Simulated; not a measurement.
Method: r2SCAN, no spin polarisation; PAW, plane waves to 500 eV, 3×3×3 (shifted by 0.5, 0.5, 0 steps) mesh, fermi-dirac occupations (width 0.1 eV), atoms fixed.

Computed maps in the lattice plane spanned by a (left to right, 7.50 Å, 23 points from zero) and b (bottom to top, 7.43 Å, 23 points from zero), 59° apart, at height 0.753 along c. The fields are smooth PAW ones with compensation charges, not the true ones near nuclei.

Valence density. Digits on a logarithmic scale: 0 up to 0.03 e/Å³, each further digit a factor of 1.6, 9 from 1.3 e/Å³ up:
```
34566543222123333211122
35788764210124666531001
35799986420135788863101
25799898631036899986310
14689489752125899998630
02579989863113799899741
01357999864202589999862
00135678764200258999863
00012456553200025788753
00000233432100002355542
00000012222100000122321
01111112222111121100000
12333322232222344321000
23456543233223566543100
24678765322234678875311
24689997532224689997532
24689999752123689899753
23579839864212579809974
32468989975211368989985
42346899975310146899986
42234678875310024678875
33333456654310001355654
34444333443211111123443
```

Question: The cell is Rb$_{3}$ScCl$_{6}$. Which atoms lie within 0.2 Å of this plane, and where (fractions of a and b)?

Answer: Rb at (0.74, 0.75), Cl at (0.22, 0.78), Cl at (0.78, 0.22), Cl at (0.25, 0.20). The whole cell:
```
Rb Cl Sc
1.0
     0.10373    5.36499    5.23807
     5.29421    0.13313    5.20867
     5.34644    5.38782    0.08090
Rb Cl Sc
3 6 1
Direct
  0.23211 0.25300 0.26953
  0.74124 0.74612 0.75312
  0.49226 0.48749 0.51632
  0.22085 0.77720 0.77456
  0.77506 0.21664 0.75654
  0.76801 0.21594 0.23413
  0.21521 0.77667 0.23149
  0.75706 0.78162 0.24274
  0.24540 0.20466 0.77439
  0.97380 0.99225 0.01785
```

Origin: a known structure type with other elements, at an estimated volume, so it need not be a known compound. Caveats: atoms or cell far from equilibrium.

Time and hardware: the run behind this (10 atoms in its input) took 1.7 min on one thread (processor not recorded). The program was a development build.
